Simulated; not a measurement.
MgB₂: relaxation

Input:

```yaml
crystal:
  lattice:
    - [3.17773666, -0.08817392, 0.00123583]
    - [-1.66522904, 2.82282431, 0.0368361]
    - [0.00141152, 0.0493882, 3.50411338]
  atoms:
    - { symbol: Mg, position: [0.972739, 0.013536, 0.992277] }
    - { symbol: B, position: [0.334581, 0.665362, 0.4937] }
    - { symbol: B, position: [0.664834, 0.34545, 0.500526] }
kpoints:
  mp_grid: { grid: [7, 6, 5], shift: [0.0, 0.0, 0.5] }
magnetization:
  spin_polarized: false
scf:
  occupations: { method: fermi_dirac }
  lower_state_search: "off"
hamiltonian:
  pseudopotentials: { kind: paw }
  xc: r2scan
basis:
  ecutwfc: 500
  fft_grid_basis: typed
relax:
  max_steps: 40
  cell: { p_target: 0.0 }
  f_tol: 0.03
output:
  forces: true
  stress: true
  eigenvalues: true
  bader: true
  populations: true
  elf: true
  write_potential: true
  volumetric_format: npy
  dos:
    e_range: [-12, 8]
    de: 0.05
    projected: { site_lists: { B: [B], Mg: [Mg] } }
  write_density: true
checkpoint:
  read: saved_state
```

Launch command:

```bash
dft run input.yaml --threads 2 --pin off --max-ram 3584MiB --backend cpu --events-out ev --progress --plain --runs-dir out
```

Origin of the cell: a known structure type with other elements, at an estimated volume, so it need not be a known compound.

The smearing width isn't typed, so it takes its default of 0.1 eV.

The saved state is a converged single point of the same cell.

Steps («new basis» is an SCF on plane waves selected anew at the same cell):

```tsv
step	ΔF (meV/atom)	max force component (eV/Å)	P (GPa)	volume (Å³)	SCF iterations	step was
1	0.0	0.519	-11.11	30.91	4	accepted
2	-66.6	0.246	-5.10	29.64	5	accepted
3	-76.5	0.125	1.30	28.47	5	accepted
4	-77.2	0.132	-0.05	28.69	5	accepted
5	-77.5	0.015	0.12	28.65	4	accepted
6	-77.5	0.007	-0.02	28.68	3	accepted
7	-77.5	0.037	0.01	28.67	4	rejected
8	-77.6	0.001	0.00	28.68	6	accepted
9	-77.4	0.001	0.00	28.68	5	new basis
```

The starting structure.

Space group P1 (No. 1); the run's cell has a = 3.179 Å, b = 3.278 Å, c = 3.504 Å, α = 88.67°, β = 89.98°, γ = 122.12°. Shortest distances: B–B 1.80 Å, B–Mg 2.44 Å, Mg–Mg 3.13 Å.

After:

Space group Cmmm (No. 65); the run's cell has a = 3.067 Å, b = 3.066 Å, c = 3.518 Å, α = 89.99°, β = 90.00°, γ = 119.90°. Shortest distances: B–B 1.76 Å, B–Mg 2.49 Å, Mg–Mg 3.07 Å.

```yaml
crystal:
  lattice:
    - [3.06689, 0.00282, -0.00005]
    - [-1.53092, 2.65661, 0.00024]
    - [-0.00002, 0.00010, 3.51769]
  atoms:
    - { symbol: Mg, position: [0.99069, 0.00811, 0.99550] }
    - { symbol: B, position: [0.32080, 0.67377, 0.49550] }
    - { symbol: B, position: [0.66066, 0.34246, 0.49550] }
```

| Property | Result |
| --- | --- |
| Free energy lowered by | 77.4 meV/atom |
| Volume change | -7.24 % |
| Final pressure | 0.00 GPa |
| Relaxation steps listed | 9 |
| Formation energy (elements under the same functional, gases as molecules, uncorrected) | -0.181 eV/atom |

Caveats: the k mesh is coarse if the cell is a metal.

The run took 2.1 min on 2 threads of Arm Neoverse N1, with other jobs on the host, peak memory 0.48 GiB, from a saved density.
